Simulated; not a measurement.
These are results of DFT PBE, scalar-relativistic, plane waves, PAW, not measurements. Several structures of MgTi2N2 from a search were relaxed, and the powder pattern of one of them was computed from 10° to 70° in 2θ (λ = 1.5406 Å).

Cu Kα1 powder pattern (kinematic, no thermal factors).
```json
{"2θ (°)": "19.04", "relative intensity": "64"}
{"2θ (°)": "30.07", "relative intensity": "8"}
{"2θ (°)": "35.96", "relative intensity": "65"}
{"2θ (°)": "36.17", "relative intensity": "56"}
{"2θ (°)": "40.88", "relative intensity": "100"}
{"2θ (°)": "41.00", "relative intensity": "7"}
{"2θ (°)": "43.85", "relative intensity": "43"}
{"2θ (°)": "48.20", "relative intensity": "8"}
{"2θ (°)": "53.80", "relative intensity": "4"}
{"2θ (°)": "53.95", "relative intensity": "4"}
{"2θ (°)": "54.08", "relative intensity": "2"}
{"2θ (°)": "57.50", "relative intensity": "9"}
{"2θ (°)": "58.91", "relative intensity": "16"}
{"2θ (°)": "59.48", "relative intensity": "11"}
{"2θ (°)": "61.49", "relative intensity": "51"}
{"2θ (°)": "62.50", "relative intensity": "3"}
```

Question: Which structure gives it?
A.

Space group Immm (No. 71). a = 3.133 Å, b = 4.126 Å, c = 9.317 Å, α = 90.00°, β = 90.00°, γ = 90.00°
```csv
atom,site,symmetry,x,y,z
Mg,2a,mmm,0.0000,0.0000,0.0000
Ti,4i,mm2,0.0000,0.0000,0.6857
N,4j,mm2,0.0000,0.5000,0.6698
```

B.

Space group R-3m:H (No. 166). a = 3.454 Å, b = 3.454 Å, c = 20.011 Å, α = 90.00°, β = 90.00°, γ = 120.00°
| atom | site | symmetry | x | y | z |
| --- | --- | --- | --- | --- | --- |
| Mg | 3a | -3m | 0.0000 | 0.0000 | 0.0000 |
| Ti | 6c | 3m | 0.0000 | 0.0000 | 0.7835 |
| N | 6c | 3m | 0.3333 | 0.6667 | 0.7775 |

C.

Space group I4/mmm (No. 139). a = 2.993 Å, b = 2.993 Å, c = 13.073 Å, α = 90.00°, β = 90.00°, γ = 90.00°
```csv
atom,site,symmetry,x,y,z
Mg,2b,4/mmm,0.5000,0.5000,0.0000
Ti,4e,4mm,0.0000,0.0000,0.1749
N,4e,4mm,0.5000,0.5000,0.1664
```

Answer: A. Its strongest line, at 2θ = 40.88°, has d = λ/(2 sin θ) = 2.206 Å and is the (1 0 3) reflection of the conventional Immm cell with a = 3.133 Å, b = 4.126 Å, c = 9.317 Å. The others have their strongest lines at 13.3° (R-3m); 36.4° (I4/mmm). In energy it lies 107 meV/atom above the lowest of those shown.

These are computed cells and needn't be stable.

Cost: 3 of the runs behind this (PBE cell relaxation; inputs of 5 atoms) took 41 to 74 s of wall time each, on one thread of Intel Xeon 6975P-C (Granite Rapids). Launch command: `dft run input.yaml --threads 1 --pin off --max-ram 2560MiB --backend cpu --events-out ev --progress --plain --runs-dir out`. The hosts were shared, and the program was a development build.
